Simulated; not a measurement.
The cell below belongs to a search over invented structures; it isn't taken from experiment.

Input and command of a plane-wave DFT calculation:

```yaml
crystal:
  lattice:
    - [4.12981453, -5.29665252, 0.0]
    - [4.12981453, 5.29665252, 0.0]
    - [0.0, 0.0, 4.86298907]
  atoms:
    - { symbol: Cs, position: [0.30700999, 0.69299001, 0.25] }
    - { symbol: Cs, position: [0.69299001, 0.30700999, 0.75] }
    - { symbol: H, position: [0.88950001, 0.11049999, 0.25] }
    - { symbol: H, position: [0.11049999, 0.88950001, 0.75] }
    - { symbol: H, position: [0.81357002, 0.59062999, 0.25] }
    - { symbol: H, position: [0.18642998, 0.40937001, 0.75] }
    - { symbol: H, position: [0.59062999, 0.81357002, 0.75] }
    - { symbol: H, position: [0.40937001, 0.18642998, 0.25] }
    - { symbol: O, position: [0.149, 0.149, 0.0] }
    - { symbol: O, position: [0.851, 0.851, 0.5] }
    - { symbol: O, position: [0.851, 0.851, 0.0] }
    - { symbol: O, position: [0.149, 0.149, 0.5] }
basis:
  ecutwfc: 420
kpoints:
  mp_grid: { grid: [2, 2, 3] }
hamiltonian:
  xc: pbe
scf:
  occupations: { method: gaussian, width: 0.15 }
  lower_state_search: "off"
output:
  forces: true
  stress: true
  eigenvalues: true
relax:
  adjacent_minimum: "off"
  f_tol: 0.08
  max_steps: 16
  cell: { stress_tol: 0.8 }
```

```bash
dft run input.yaml --threads 1 --pin off --max-ram 2560MiB --backend cpu --events-out ev --progress --plain --runs-dir out
```

Processor: Intel(R) Xeon(R) Processor @ 2.50GHz (Skylake/Cascade Lake), 1 thread, on a host shared with other jobs.

Question: Estimate time, memory and problem size.

Answer: About 110 s, peak memory 0.46 GiB. It solves 36 bands at 6 k points (after reduction by symmetry) with about 3161 plane waves (on the last cell), in 71 SCF iterations over 11 ionic steps.
